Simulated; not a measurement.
# Sb (fcc type): a single-point run

The task is a single-point run on Sb (fcc type). The structure is shown as the input types it.

Computed with an electronic-structure code (DFT, PBE, PAW with the program's default frozen-core files, scalar-relativistic (as first typed), unless a step's input says otherwise).

### Step 1. The structure to begin with

Symmetry: Fm-3m, No. 225, cubic system. Conventional cell: a = 4.792 Å, b = 4.792 Å, c = 4.792 Å, α = 90.00°, β = 90.00°, γ = 90.00°. Sb (site symmetry m-3m) has 12 Sb at 3.39 Å as nearest neighbours.

Structure file:

```cif
data_structure
_symmetry_space_group_name_H-M 'P 1'
_symmetry_Int_Tables_number 1
_cell_length_a 3.3885
_cell_length_b 4.7920
_cell_length_c 3.3885
_cell_angle_alpha 90.000
_cell_angle_beta 90.000
_cell_angle_gamma 90.000
_cell_volume 55.02
loop_
_atom_site_label
_atom_site_type_symbol
_atom_site_fract_x
_atom_site_fract_y
_atom_site_fract_z
_atom_site_occupancy
Sb1 Sb 0.00000 0.00000 0.00000 1
Sb2 Sb 0.50000 0.50000 0.50000 1
```

### Step 2. Input and run

Input file input.yaml:

```yaml
crystal:
  lattice:
    - [-2.3960075572, 2.3960075572, 0.0]
    - [0.0, 0.0, 4.7920151143]
    - [2.3960075572, 2.3960075572, 0.0]
  atoms:
    - { symbol: Sb, position: [0.0, 0.0, 0.0] }
    - { symbol: Sb, position: [0.5, 0.5, 0.5] }
kpoints:
  mp_grid: { grid: [10, 7, 10] }
scf:
  occupations: { method: gaussian, width: 1.0 }
  max_iter: 80
hamiltonian:
  xc: pbe
  pseudopotentials: { kind: paw }
output:
  forces: true
  stress: true
  eigenvalues: true
```

On the command line:

```
$ dft run input.yaml --threads 1 --pin off --max-ram 3584MiB --backend cpu --events-out ev --progress --plain --runs-dir out
```

Q: Will this input give a usable result? If not, why, and what should change?

This run ends as converged. That alone doesn't make the input a sound one.

The suspect setting: scf.occupations.method is gaussian; scf.occupations.width is 1.0. Occupations are smeared over electronvolts, wider than many features of the bands.

To check: set scf.occupations.method to fermi_dirac and scf.occupations.width to 0.08.

Cost: of two timed runs behind this (inputs of 2 atoms), the shorter took 4.3 s of wall time and the longer 13 s, on one thread of Arm Neoverse V2. The hosts were shared, so the times are rough. The program was a development build.
